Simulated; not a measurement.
Method: DFT PBE, scalar-relativistic, plane waves, PAW. All cells share a 420 eV cutoff and Γ-centred k meshes spaced at most about 0.3 Å⁻¹ (about 0.25 or finer for metals, 2π included). No spin polarisation.

These are static total energies at zero pressure.

Task: Which of these relaxed structures of CuRu₂ is the lowest in energy?
A.

```cif
data_structure
_symmetry_space_group_name_H-M 'P6/mmm'
_symmetry_Int_Tables_number 191
_cell_length_a 4.2958
_cell_length_b 4.2958
_cell_length_c 2.5845
_cell_angle_alpha 90.000
_cell_angle_beta 90.000
_cell_angle_gamma 120.000
_cell_volume 41.30
loop_
_atom_site_label
_atom_site_type_symbol
_atom_site_symmetry_multiplicity
_atom_site_Wyckoff_symbol
_atom_site_fract_x
_atom_site_fract_y
_atom_site_fract_z
_atom_site_occupancy
Cu1 Cu 1 a 0.00000 0.00000 0.00000 1
Ru1 Ru 2 d 0.33333 0.66667 0.50000 1
```

B.

```cif
data_structure
_symmetry_space_group_name_H-M 'P-6m2'
_symmetry_Int_Tables_number 187
_cell_length_a 2.6739
_cell_length_b 2.6739
_cell_length_c 6.6887
_cell_angle_alpha 90.000
_cell_angle_beta 90.000
_cell_angle_gamma 120.000
_cell_volume 41.42
loop_
_atom_site_label
_atom_site_type_symbol
_atom_site_symmetry_multiplicity
_atom_site_Wyckoff_symbol
_atom_site_fract_x
_atom_site_fract_y
_atom_site_fract_z
_atom_site_occupancy
Cu1 Cu 1 a 0.00000 0.00000 0.00000 1
Ru1 Ru 2 h 0.33333 0.66667 0.67231 1
```

Result: B. The other, A, lies 46 meV/atom higher. Forms: B P-6m2; A P6/mmm. Counting all near atoms (those within 1.25 times the shortest distance at each site; a plus sign parts nearer from farther groups): B has Cu 12, Ru 1+9; A has Cu 14, Ru 11. Both come from invented guesses. Even the lowest of the cells shown lies +0.36 eV/atom against the elements.

Cells relaxed within their symmetry can be saddle points. Some candidate types were left out of the draw beforehand, so a known form may be missing.
